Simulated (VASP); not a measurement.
Set up this calculation in VASP 6.6.1, as the native input.

```
Task                   : relaxation of cell and atoms
Functional             : PBE
Potentials or basis    : VASP PAW PBE potentials, release 64 (Mg, Zn, O)
Cutoff                 : 520 eV
k mesh                 : 4 × 4 × 4
Occupations            : gaussian, width 0.15 eV
Spin                   : no spin polarisation
Further INCAR settings : PREC = Normal; ALGO = Fast; EDIFF = 0.0001; IBRION = 2; EDIFFG = -0.08; NSW = 24; ISIF = 3
```

The structure of MgZn2O3 lies in POSCAR:

```
MgZn2O3
1.0
    2.2817757300      1.3173838300      4.3907779000
   -2.2817757300      1.3173838300      4.3907779000
    0.0000000000     -2.6347676600      4.3907779000
Mg Zn O
1 2 3
Direct
    0.5000000000      0.5000000000      0.5000000000
    0.1616969900      0.1616969900      0.1616969900
    0.8383030100      0.8383030100      0.8383030100
    0.3440826100      0.6559173900      0.0000000000
    0.0000000000      0.3440826100      0.6559173900
    0.6559173900      0.0000000000      0.3440826100
```

The cell was built by a generator and needn't be a form met in nature.

These files were run (other wordings do the same):

INCAR

```
SYSTEM = MgZn2O3
  ALGO = Fast
  EDIFF = 1E-4
  EDIFFG = -0.08
  ENCUT = 520
  GGA = PE
  IBRION = 2
  ISIF = 3
  ISMEAR = 0
  LASPH = .True.
  LCHARG = .False.
  LREAL = .False.
  LWAVE = .False.
  NELM = 60
  NSW = 24
  PREC = Normal
  SIGMA = 0.15
```

KPOINTS

```
k-points
0
Gamma
  4 4 4
  0 0 0
```

Potentials or basis: VASP PAW PBE potentials, release 64 (Mg, Zn, O).

Launch:

```console
$ cat potpaw_PBE.64/Mg/POTCAR potpaw_PBE.64/Zn/POTCAR potpaw_PBE.64/O/POTCAR > POTCAR
$ mpirun -np 1 vasp_std > vasp.out
```

Results of the run:

* Relaxed volume: 10.07 Å³/atom
* Relaxed cell: a = 3.988 Å, b = 3.988 Å, c = 3.988 Å, α = 79.11°, β = 79.11°, γ = 79.11°
* Space group after relaxing (to 0.05 Å): R32 (No. 155)
* Energy gained by relaxing: 1981.0 meV/atom
* Ionic steps: 14
* Pressure after relaxing: 0.3 GPa
* Largest force after relaxing: 0.053 eV/Å
* Band gap on the k mesh: 0.87 eV, indirect (least direct gap 1.38 eV)

Caveat: the volume moved by over 15 % at a fixed basis, so the end points are rough; the relaxation stopped at a loose force limit of 0.08 eV/Å, so its end isn't a converged minimum.

Wall time 100 s on 1 thread of Intel(R) Xeon(R) 6975P-C (Granite Rapids), with other jobs on the host, peak memory 0.19 GiB.
